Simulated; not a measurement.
## Electrostatic potentials at the O nuclei in Na3VH6O7

Cell: a computed structure from the Materials Project (it need not be an observed phase), its atoms then relaxed with PBE in this cell.

Space group R3:H (No. 146); a = 8.5624, c = 7.8195 Å, γ = 120.00°.

```
site  Wyckoff  site symmetry       x       y       z
  Na       9b              1  0.2123  0.9829  0.4068
   V       3a             3.  0.0000  0.0000  0.9977
  H5       9b              1  0.1669  0.2031  0.7161
  H8       9b              1  0.3220  0.3405  0.5966
 O11       3a             3.  0.0000  0.0000  0.2160
 O12       9b              1  0.4225  0.8833  0.5816
 O15       9b              1  0.2301  0.2094  0.6059
```

One atom of each set is listed; the run and its k-mesh use a cell of 17 atoms with edges of 5.59, 5.59, 5.59 Å.

Computed with an electronic-structure code: DFT, r2SCAN, plane waves and PAW, scalar-relativistic, 500 eV cutoff, Γ-centred 5×5×5 k-points, Fermi–Dirac smearing 0.02 eV.

The potential at a nucleus is that of all electrons and the other nuclei. A higher potential binds the core electrons more strongly, so differences between sites of one element are the initial-state part of core-level shifts.

Problem. Rank the O sites by the potential at the nucleus, lowest first, and give each against the lowest.
A. O11: 1 V at 1.71 Å; also 3 Na at 2.41 Å
B. O12: 1 V at 1.74 Å; also 2 H at 1.72–1.77 Å, 2 Na at 2.33–2.72 Å
C. O15: 2 H at 1.00 Å, angle 103°; also 3 Na at 2.43–2.48 Å

Solution. A (0.00 V), B (0.17 V), C (1.51 V).

The largest force is 0.5 eV/Å, so the atoms aren't at the calculated equilibrium and relaxing them would move these values.

Time and hardware: the run behind this (17 atoms in its input) took 80 s (wall time) on one thread of Intel Xeon Platinum 8259CL (Skylake/Cascade Lake). The command was `dft run input.yaml --threads 1 --pin off --max-ram 2560MiB --backend cpu --events-out ev --progress --plain --runs-dir out`. The host was shared, and the program was a development build.
